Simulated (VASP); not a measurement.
# Ag: convergence, relaxation of the cell

Ag, Fm-3m (no. 225), 1 atom in the cell. PBE, spin-orbit coupling; PAW potentials Ag (PBE set). VASP 6.6.1. The cell is changed on purpose: volume scaled by 1.1.

Wanted: cell volume within 1 %; lattice lengths within 0.4 %; shortest distances from each atom, periodic images included within 0.02 Å.

What the run is for: cell.

Caution: several EDIFFG values stop at the same step here, so the series hardly tests them.

The series start from Plane-wave cutoff (eV): 380; Smearing width (eV): 0.1; k-point mesh: 12 × 12 × 12; Relaxation passes: 2; Ionic threshold (EDIFFG): -0.005; Electronic threshold (eV): 1e-6; Precision mode (PREC): Accurate; Relaxation algorithm: IBRION=2 POTIM=0.5. Each series keeps the choices made before it, and each single choice may use up half of a tolerance. Times cover all steps of a run.

## Plane-wave cutoff (eV)

| Plane-wave cutoff (eV) | Cell volume (Å³) | Lattice lengths, largest deviation against the largest value | Shortest distances from each atom, periodic images included, largest deviation (Å) |
|---|---|---|---|
| 250 | 17.37 | 0.9 % | 0.026 |
| 290 | 17.86 | 0.02 % | 0.001 |
| 320 | 17.73 | 0.22 % | 0.007 |
| 380 | 17.72 | 0.24 % | 0.007 |
| 440 | 17.85 | 0.0082 % | 0.000 |
| 520 | 17.83 | 0.032 % | 0.001 |
| 650 (reference) | 17.85 | 0 % | 0.000 |

Chosen: 440, the loosest value from which every tighter one stays within half of the tolerance.

## Smearing width (eV)

| Smearing width (eV) | Cell volume (Å³) | Lattice lengths, largest deviation against the largest value | Shortest distances from each atom, periodic images included, largest deviation (Å) |
|---|---|---|---|
| 0.4 | 17.84 | 0.036 % | 0.001 |
| 0.3 | 17.84 | 0.033 % | 0.001 |
| 0.2 | 17.84 | 0.024 % | 0.001 |
| 0.15 | 17.85 | 0.014 % | 0.000 |
| 0.1 | 17.85 | 0.0044 % | 0.000 |
| 0.05 (reference) | 17.86 | 0 % | 0.000 |

Chosen: 0.4.

These runs use the 12 × 12 × 12 mesh, and narrower widths need denser meshes.

## k-point mesh

| k-point mesh | Cell volume (Å³) | Lattice lengths, largest deviation against the largest value | Shortest distances from each atom, periodic images included, largest deviation (Å) | Time (s) |
|---|---|---|---|---|
| 5 × 5 × 5 | 17.63 | 0.33 % | 0.010 | 23 |
| 6 × 6 × 6 | 17.98 | 0.32 % | 0.010 | 23 |
| 8 × 8 × 8 | 17.91 | 0.2 % | 0.006 | 29 |
| 10 × 10 × 10 | 17.86 | 0.11 % | 0.003 | 36 |
| 12 × 12 × 12 | 17.84 | 0.062 % | 0.002 | 48 |
| 15 × 15 × 15 (reference) | 17.8 | 0 % | 0.000 | 76 |

Chosen: 10 × 10 × 10.

## Relaxation passes

| Relaxation passes | Cell volume (Å³) | Lattice lengths, largest deviation against the largest value | Shortest distances from each atom, periodic images included, largest deviation (Å) | Time (s) |
|---|---|---|---|---|
| 1 | 17.86 | 0 % | 0.000 | 26 |
| 2 | 17.86 | 0 % | 0.000 | 36 |
| 3 (reference) | 17.86 | 0 % | 0.000 | 45 |

Chosen: 1.

## Ionic threshold (EDIFFG)

| Ionic threshold (EDIFFG) | Cell volume (Å³) | Lattice lengths, largest deviation against the largest value | Shortest distances from each atom, periodic images included, largest deviation (Å) | Time (s) |
|---|---|---|---|---|
| -0.05 | 17.86 | 0 % | 0.000 | 30 |
| -0.02 | 17.86 | 0 % | 0.000 | 28 |
| -0.01 | 17.86 | 0 % | 0.000 | 28 |
| -0.005 | 17.86 | 0 % | 0.000 | 26 |
| -0.002 (reference) | 17.86 | 0 % | 0.000 | 28 |

Chosen: -0.05.

The chosen run and the next tighter one took the same steps, so the threshold itself isn't tested here.

## Electronic threshold (eV)

| Electronic threshold (eV) | Cell volume (Å³) | Lattice lengths, largest deviation against the largest value | Shortest distances from each atom, periodic images included, largest deviation (Å) | Time (s) |
|---|---|---|---|---|
| 0.0001 | 17.88 | 0.021 % | 0.001 | 21 |
| 1e-5 | 17.84 | 0.044 % | 0.001 | 24 |
| 1e-6 | 17.86 | 0.00034 % | 0.000 | 30 |
| 1e-7 (reference) | 17.86 | 0 % | 0.000 | 30 |

Chosen: 0.0001.

## Precision mode (PREC)

| Precision mode (PREC) | Cell volume (Å³) | Lattice lengths, largest deviation against the largest value | Shortest distances from each atom, periodic images included, largest deviation (Å) | Time (s) |
|---|---|---|---|---|
| Normal | 17.88 | 0.0014 % | 0.000 | 14 |
| Accurate (reference) | 17.88 | 0 % | 0.000 | 21 |

Chosen: Normal.

## Relaxation algorithm

| Relaxation algorithm | Cell volume (Å³) | Lattice lengths, largest deviation against the largest value | Shortest distances from each atom, periodic images included, largest deviation (Å) | Time (s) |
|---|---|---|---|---|
| IBRION=2 POTIM=0.5 | 17.88 | 0 % | 0.000 | 14 |
| IBRION=2 POTIM=0.2 | 17.76 | 0.22 % | 0.006 | 13 |
| IBRION=1 POTIM=0.5 | 17.84 | 0.058 % | 0.002 | 13 |
| IBRION=1 POTIM=0.2 | 17.77 | 0.2 % | 0.006 | 12 |

Chosen: IBRION=2 POTIM=0.5; no other choice that stays within half of the tolerance saves 30 % of the time.

## All choices together

| Input | Cell volume (Å³) | Lattice lengths, largest deviation against the largest value | Shortest distances from each atom, periodic images included, largest deviation (Å) | Time (s) |
|---|---|---|---|---|
| the program's defaults (naive) | 17.48 | 0.57 % | 0.017 | 6.9 |
| chosen settings | 17.88 | 0.18 % | 0.005 | 14 |
| reference settings throughout | 17.78 | 0 % | 0.000 | 334 |

The tolerance is met.

Values of the reference run: Lattice lengths: 2.93, 2.93, 2.93 Å; Shortest distances from each atom, periodic images included: 2.93, 2.93, 2.93, 2.93 Å.

## The input

INCAR.step1:
```
SYSTEM = Ag
GGA      = PE             ! functional
LSORBIT  = .TRUE.         ! spin-orbit coupling
MAGMOM   = 0 0 0          ! initial moments
LORBIT   = 11             ! projections on sites
ISMEAR   = 1              ! smearing method
SIGMA    = 0.4            ! smearing width, eV
LWAVE    = .FALSE.        ! write WAVECAR
LCHARG   = .FALSE.        ! write CHGCAR
NSW      = 80             ! ionic steps
PREC     = Normal         ! precision mode
LASPH    = .TRUE.         ! aspherical terms in the spheres
LREAL    = .FALSE.        ! projectors in reciprocal space
ALGO     = Normal         ! electronic algorithm
EDIFF    = 1E-4           ! SCF threshold, eV
NELM     = 200            ! most SCF steps
GGA_COMPAT= .FALSE.      
IBRION   = 2              ! ionic algorithm
ISIF     = 3              ! what is computed and relaxed
EDIFFG   = -0.05          ! ionic threshold
NELMIN   = 4            
ENCUT    = 440            ! plane-wave cutoff, eV
LMAXMIX  = 4              ! l up to which the mixer works
KPAR     = 2            
POTIM    = 0.5            ! step
```

INCAR.step2, as INCAR.step1 but for:
```
- NSW = 80
- IBRION = 2
- ISIF = 3
- EDIFFG = -0.05
- NELMIN = 4
- POTIM = 0.5
+ ISIF = 2
```

KPOINTS:
```
Automatic mesh
0
Gamma
  10 10 10
  0 0 0
```

POSCAR.step1:
```
Ag
1.0
    0.0000000000      2.1086902058      2.1086902058
    2.1086902058      0.0000000000      2.1086902058
    2.1086902058      2.1086902058      0.0000000000
Ag
1
Direct
    0.0000000000      0.0000000000      0.0000000000
```

Commands (each step's output is kept before the next begins):
```
cat potpaw_PBE.64/Ag/POTCAR > POTCAR
cp INCAR.step1 INCAR
cp POSCAR.step1 POSCAR
mpirun -np 2 vasp_ncl > vasp.out
cp CONTCAR POSCAR
cp INCAR.step2 INCAR
mpirun -np 2 vasp_ncl > vasp.out
```

The chosen input took VASP 6.6.1 14 s on 2 cores (Intel Xeon Platinum 8559C (Emerald Rapids)), a shared host.
